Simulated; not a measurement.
Energy ranking of NbInSe4 structures

Computed with DFT PBE, scalar-relativistic, plane waves, PAW. All cells share a 420 eV cutoff and Γ-centred k meshes spaced at most about 0.3 Å⁻¹ (about 0.25 or finer for metals, 2π included). Spin is collinear in cells that carry moments; the others ran without spin or lost their moments.

The zero of energy is the elements' standard structures at the same level; no fitted shifts are applied.

All energies are static (0 K, no zero-point motion). Only the structures computed here compete, so a lower one can exist. The reference form of Se is held partly by dispersion forces, which this level lacks. Another magnetic order may lie lower.

Invented guesses were relaxed alike, and ends that match in structure, energy and magnetic state were merged. ΔE counts from the first row. Coordination counts Se atoms around In and Nb (those within 1.25 times the shortest such distance or 1.15 times the sum of covalent radii, 1.27 where that leaves under three; the shortest distance is added where it exceeds 1.18 times the sum of covalent radii). The ends were matched against large subsets of the Crystallography Open Database and the Materials Project, so a missing match doesn't prove that a structure is unreported.

| # | reached from | type and space group | atoms | Å³/atom | coordination | ΔE (meV/atom) | gap on mesh (eV) | moments | in databases |
| --- | --- | --- | --- | --- | --- | --- | --- | --- | --- |
| 1 | TaTiB4 type (P6/mmm) | P6/mmm (No. 191) | 6 | 21.2 | Nb 12, In 12 from 3.3 Å | 0 | 0.00 | none | no match |
| 2 | DyCdNi4 type (F-43m) | F-43m (No. 216) | 6 | 22.6 | Nb 12 from 3.4 Å, In 12 from 3.4 Å | 496 | 0.00 | parallel, 2.4 μB | no match |
| 3 | random cell | P4/mmm (No. 123) | 6 | 39.0 | Nb 8 from 3.9 Å, In 4 | 758 | 0.00 | parallel, 2.1 μB | no match |

The lowest: Space group P6/mmm (No. 191), hexagonal, a = 4.815 Å, c = 6.347 Å. Around Nb lie 12 Se at 3.09 Å and 2 In at 3.17 Å; around In lie 2 Nb at 3.17 Å and 12 Se at 3.33 Å; Se is surrounded by 4 Se at 2.69–2.78 Å, 3 Nb at 3.09 Å and 3 In at 3.33 Å. Its energy over the elements is +0.19 eV/atom. It can't be a ground state, since the elements alone are lower. An observed structure of this formula, if there is one, may be missing.

```
Nb In Se
1.0
     4.81496    0.00000    0.00000
    -2.40748    4.16988    0.00000
     0.00000    0.00000    6.34690
Nb In Se
1 1 4
Direct
  0.00000 0.00000 0.50000
  0.00000 0.00000 0.00000
  0.33333 0.66667 0.71213
  0.33333 0.66667 0.28787
  0.66667 0.33333 0.71213
  0.66667 0.33333 0.28787
```

The second: Space group F-43m (No. 216), cubic, a = 8.158 Å. In is surrounded by 12 Se at 3.38 Å and 4 Nb at 3.53 Å; around Nb lie 12 Se at 3.38 Å and 4 In at 3.53 Å; Se is surrounded by 6 Se at 2.87–2.90 Å, 3 Nb at 3.38 Å and 3 In at 3.38 Å. Counting Se atoms around In and Nb, the first has Nb 12, In 12 from 3.3 Å and the second has Nb 12 from 3.4 Å, In 12 from 3.4 Å. Cells relaxed within their symmetry can be saddle points.

```cif
data_structure
_symmetry_space_group_name_H-M 'F-43m'
_symmetry_Int_Tables_number 216
_cell_length_a 8.1576
_cell_length_b 8.1576
_cell_length_c 8.1576
_cell_angle_alpha 90.000
_cell_angle_beta 90.000
_cell_angle_gamma 90.000
_cell_volume 542.86
loop_
_atom_site_label
_atom_site_type_symbol
_atom_site_symmetry_multiplicity
_atom_site_Wyckoff_symbol
_atom_site_fract_x
_atom_site_fract_y
_atom_site_fract_z
_atom_site_occupancy
In1 In 4 c 0.25000 0.25000 0.25000 1
Nb1 Nb 4 b 0.50000 0.00000 0.00000 1
Se1 Se 16 e 0.12549 0.12549 0.87451 1
```

Some candidate types were left out of the draw beforehand, so a known form may be missing.
